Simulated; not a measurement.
Geometry optimisation: input, command and trajectory.

```yaml
crystal:
  lattice:
    - [-2.7149200844, 2.7149200844, 3.0964603289]
    - [2.7149200844, -2.7149200844, 3.0964603289]
    - [2.7149200844, 2.7149200844, -3.0964603289]
  atoms:
    - { symbol: Cd, position: [0.1298343568, 0.6298343568, 0.5] }
    - { symbol: Cd, position: [0.3798343568, 0.3798343568, 0.0] }
    - { symbol: O, position: [0.25, 0.1666666667, 0.4166666667] }
    - { symbol: O, position: [0.75, 0.8333333333, 0.5833333333] }
    - { symbol: O, position: [0.5833333333, 0.5, 0.5833333333] }
    - { symbol: O, position: [0.9166666667, 0.0, 0.4166666667] }
basis:
  ecutwfc: 420
kpoints:
  mp_grid: { grid: [4, 4, 4] }
hamiltonian:
  xc: pbe
scf:
  occupations: { method: gaussian, width: 0.1 }
  lower_state_search: "off"
output:
  forces: true
  stress: true
  eigenvalues: true
relax:
  adjacent_minimum: "off"
  f_tol: 0.04
  max_steps: 70
  cell: { stress_tol: 0.4 }
```

```bash
dft run input.yaml --threads 1 --pin off --max-ram 2560MiB --backend cpu --events-out ev --progress --plain --runs-dir out
```

All numbers below come from DFT PBE, scalar-relativistic, plane waves, PAW.

Of 28 frames 10 are shown, positions in Å and forces in eV/Å; the SCF threshold varies from step to step. Steps run on the plane waves of an earlier cell, with a Pulay correction in the pressure. The basis is chosen afresh for the last frame, the zero of the energies, and at times for earlier ones too; energy and pressure step there, also at an unchanged geometry. Here that happened at steps 22 (-69 meV/atom, 4.2 GPa), 28 (-9 meV/atom, 0.0 GPa); the frames before carry an error of that size. The mark taken_back stands on steps that the optimiser undid.

```xyz
6
Lattice="-2.7149 2.7149 3.0965 2.7149 -2.7149 3.0965 2.7149 2.7149 -3.0965" Properties=species:S:1:pos:R:3:forces:R:3 pbc="T T T" step=1 free_energy_over_end_meV_per_atom=426.87 pressure_GPa=7.62
Cd    2.7149    0.0000    0.8041    0.0000    0.0000    0.0049
Cd    0.0000    0.0000    2.3523    0.0000    0.0000    0.0049
O     0.9050    1.3575    0.0000   -1.1693   -0.0043   -0.0024
O     1.8099    1.3575    3.0965    1.1693    0.0043   -0.0024
O     1.3575    1.8099    1.5482   -0.0043    1.1693   -0.0024
O    -1.3575    3.6199    1.5482    0.0043   -1.1693   -0.0024
6
Lattice="-2.4971 2.4971 3.3958 2.4971 -2.4971 3.3958 2.4971 2.4971 -3.3958" Properties=species:S:1:pos:R:3:forces:R:3 pbc="T T T" step=4 free_energy_over_end_meV_per_atom=284.51 pressure_GPa=-1.23
Cd    2.4971    0.0000    0.8983    0.0000    0.0000    0.0185
Cd    0.0000    0.0000    2.5962    0.0000    0.0000    0.0185
O     0.6699    1.2422   -0.0082    0.6385    0.0111   -0.0090
O     1.8272    1.2549    3.3876   -0.6385   -0.0111   -0.0090
O     1.2422    1.8272    1.6897    0.0111   -0.6385   -0.0090
O    -1.2422    3.1670    1.6897   -0.0111    0.6385   -0.0090
6
Lattice="-2.3935 2.3935 3.8473 2.3935 -2.3935 3.8473 2.3935 2.3935 -3.8473" Properties=species:S:1:pos:R:3:forces:R:3 pbc="T T T" step=7 free_energy_over_end_meV_per_atom=131.50 pressure_GPa=0.47
Cd    2.3935    0.0000    1.0149    0.0000    0.0000   -0.0938
Cd    0.0000    0.0000    2.9386    0.0000    0.0000   -0.0938
O     0.8626    1.1811   -0.0080    0.1090   -0.0695    0.0472
O     1.5309    1.2123    3.8393   -0.1090    0.0695    0.0472
O     1.1811    1.5309    1.9157   -0.0695   -0.1090    0.0472
O    -1.1811    3.2561    1.9157    0.0695    0.1090    0.0472
6
Lattice="-2.6466 2.6466 3.7810 2.6466 -2.6466 3.7810 2.6466 2.6466 -3.7810" Properties=species:S:1:pos:R:3:forces:R:3 pbc="T T T" step=10 free_energy_over_end_meV_per_atom=107.36 pressure_GPa=-0.25
Cd    2.6466    0.0000    0.9795    0.0000    0.0000   -0.0026
Cd    0.0000    0.0000    2.8700    0.0000    0.0000   -0.0026
O     1.2181    1.3072    0.0011   -0.0076   -0.0047    0.0012
O     1.4285    1.3394    3.7822    0.0076    0.0047    0.0012
O     1.3072    1.4285    1.8916   -0.0047    0.0076    0.0012
O    -1.3072    3.8647    1.8916    0.0047   -0.0076    0.0012
6
Lattice="-2.6688 2.6688 3.7665 2.6688 -2.6688 3.7665 2.6688 2.6688 -3.7665" Properties=species:S:1:pos:R:3:forces:R:3 pbc="T T T" step=13 free_energy_over_end_meV_per_atom=107.68 pressure_GPa=-0.01
Cd    2.6688    0.0000    1.0246    0.0000    0.0000    0.0085
Cd    0.0000    0.0000    2.9078    0.0000    0.0000    0.0085
O     1.2530    1.2798   -0.0233    0.0015    0.0005   -0.0042
O     1.4158    1.3890    3.7432   -0.0015   -0.0005   -0.0042
O     1.2798    1.4158    1.8600    0.0005   -0.0015   -0.0042
O    -1.2798    3.9218    1.8600   -0.0005    0.0015   -0.0042
6
Lattice="-2.7049 2.7049 3.7565 2.7049 -2.7049 3.7565 2.7049 2.7049 -3.7565" Properties=species:S:1:pos:R:3:forces:R:3 pbc="T T T" step=16 free_energy_over_end_meV_per_atom=108.20 pressure_GPa=-0.95
Cd    2.7049    0.0000    1.1754    0.0000    0.0000    0.0702
Cd    0.0000    0.0000    3.0537    0.0000    0.0000    0.0702
O     1.3432    1.1663   -0.1000    0.0988    0.1011   -0.0351
O     1.3617    1.5386    3.6565   -0.0988   -0.1011   -0.0351
O     1.1663    1.3617    1.7783    0.1011   -0.0988   -0.0351
O    -1.1663    4.0481    1.7783   -0.1011    0.0988   -0.0351
6
Lattice="-2.7319 2.7319 3.7172 2.7319 -2.7319 3.7172 2.7319 2.7319 -3.7172" Properties=species:S:1:pos:R:3:forces:R:3 pbc="T T T" step=19 free_energy_over_end_meV_per_atom=105.26 pressure_GPa=0.00
Cd    2.7319    0.0000    1.2671    0.0000    0.0000   -0.0059
Cd    0.0000    0.0000    3.1257    0.0000    0.0000   -0.0059
O     1.4287    1.1417   -0.1509    0.0607    0.0301    0.0030
O     1.3032    1.5902    3.5663   -0.0607   -0.0301    0.0030
O     1.1417    1.3032    1.7077    0.0301   -0.0607    0.0030
O    -1.1417    4.1606    1.7077   -0.0301    0.0607    0.0030
6
Lattice="-2.7652 2.7652 3.7068 2.7652 -2.7652 3.7068 2.7652 2.7652 -3.7068" Properties=species:S:1:pos:R:3:forces:R:3 pbc="T T T" step=22 free_energy_over_end_meV_per_atom=36.58 pressure_GPa=4.21
Cd    2.7652    0.0000    1.2802    0.0000    0.0000   -0.0062
Cd    0.0000    0.0000    3.1336    0.0000    0.0000   -0.0062
O     1.4919    1.1617   -0.1589   -0.0118    0.0121    0.0031
O     1.2733    1.6035    3.5479    0.0118   -0.0121    0.0031
O     1.1617    1.2733    1.6945    0.0121    0.0118    0.0031
O    -1.1617    4.2570    1.6945   -0.0121   -0.0118    0.0031
6
Lattice="-2.7844 2.7844 3.9485 2.7844 -2.7844 3.9485 2.7844 2.7844 -3.9485" Properties=species:S:1:pos:R:3:forces:R:3 pbc="T T T" step=25 free_energy_over_end_meV_per_atom=13.41 pressure_GPa=-1.17 taken_back
Cd    2.7844    0.0000    1.0902    0.0000    0.0000    0.1620
Cd    0.0000    0.0000    3.0644    0.0000    0.0000    0.1620
O     1.4161    1.2759   -0.0324    0.2279    0.2634   -0.0814
O     1.3683    1.5085    3.9161   -0.2279   -0.2634   -0.0814
O     1.2759    1.3683    1.9418    0.2634   -0.2279   -0.0814
O    -1.2759    4.2005    1.9418   -0.2634    0.2279   -0.0814
6
Lattice="-2.8385 2.8385 3.9187 2.8385 -2.8385 3.9187 2.8385 2.8385 -3.9187" Properties=species:S:1:pos:R:3:forces:R:3 pbc="T T T" step=28 free_energy_over_end_meV_per_atom=0.00 pressure_GPa=0.05
Cd    2.8385    0.0000    1.1297    0.0000    0.0000    0.0007
Cd    0.0000    0.0000    3.0891    0.0000    0.0000    0.0007
O     1.5298    1.3268   -0.0561    0.0101    0.0007   -0.0003
O     1.3088    1.5117    3.8626   -0.0101   -0.0007   -0.0003
O     1.3268    1.3088    1.9032    0.0007   -0.0101   -0.0003
O    -1.3268    4.3683    1.9032   -0.0007    0.0101   -0.0003
```

The start is a random arrangement. The cell swells from 15.2 to 21.0 Å³ an atom, so the end can be far from any stable crystal. At the end the space group is I4_1 (tolerance 0.05 Å).

The k mesh is coarse. Spin polarisation was left out, and a magnetic state may lie lower.

Timing: the PBE cell relaxation behind this (6 atoms in its input) took 4.9 min of wall time on one thread (processor not recorded). The program was a development build.
